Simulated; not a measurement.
## Notes on AlAs

```
Al As
1.0
     0.00000    2.91905    2.91905
     2.91905    0.00000    2.91905
     2.91905    2.91905    0.00000
Al As
1 1
Direct
  0.00000 0.00000 0.00000
  0.25000 0.25000 0.25000
```

Level: r2SCAN, no spin polarisation; 500 eV; 8×8×8 Γ-centred mesh; gaussian occupations (width 0.0836 eV); the program, fixed geometry.

(1) What is the character of the valence top and the conduction bottom?

(2) Is there a gap, and of what kind?

(3) What is the formation energy?

(4) What does the stress say?

(5) Give the Bader charges.

Origin: a known structure type with other elements, at an estimated volume, so it need not be a known compound.

## Answers

(1) Within 0.7 eV of the edges, the states project mainly on As p (81 %) and Al p (17 %) below the gap and on Al p (51 %), As s (16 %) and Al s (14 %) above it.

(2) The gap is 1.93 eV, indirect (the least direct gap found is 1.94 eV).

(3) -0.59 eV an atom against the elements' usual phases (free molecules for gases, crystals otherwise, with no correction for O₂ or N₂), so it is bound against them; other compounds may still compete. Relaxing would lower it.

(4) The pressure is -5.3 GPa (compression positive), so with the atoms held at these fractions the cell would first shrink.

(5) Bader charges in e: Al +2.01, As -2.01. In the mean Al gives up most and As takes most.

Timing: the run behind this (2 atoms in its input) took 23 s (wall time) on one thread (processor not recorded). The program was a development build.
